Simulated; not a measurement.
## Two states of VO

```
V O
1.0
     4.33262    2.16631    2.16631
     2.16631    4.33262    2.16631
     2.16631    2.16631    4.33262
V O
2 2
Direct
  0.00000 0.00000 0.00000
  0.50000 0.50000 0.50000
  0.25000 0.25000 0.25000
  0.75000 0.75000 0.75000
```

Level: PBE; 420 eV; 7×7×7 Γ-centred mesh; fermi-dirac occupations (width 0.1 eV); the program, fixed geometry.

State A: V1 up, V2 up (collinear spin). State B: V1 up, V2 down (collinear spin).

Question: Compare the two self-consistent states.

Answer: State B is lower by 125.2 meV an atom at zero smearing; in free energy at this smearing B lies -110.7 meV an atom from A.

```
state  free energy (meV/atom)  largest moment in a small sphere (μB)  net moment (μB/cell)  gap on mesh (eV)  pressure (GPa)  largest force (eV/Å)
    A                   110.7                                   1.67                  4.32             metal            -6.6                  0.00
    B                     0.0                                   2.01                  0.00              0.21            -2.6                  0.00
```

Origin: a known structure type with other elements, at an estimated volume, so it need not be a known compound. Caveats: semilocal functionals often miss the gap of such magnets; the k mesh is coarse if the cell is a metal; the gap is not wide against the smearing.

Timing: of two timed runs behind this (inputs of 4 atoms), the shorter needed 27 s of wall time and the longer 29 s, on one thread (processor not recorded). The program was a development build.
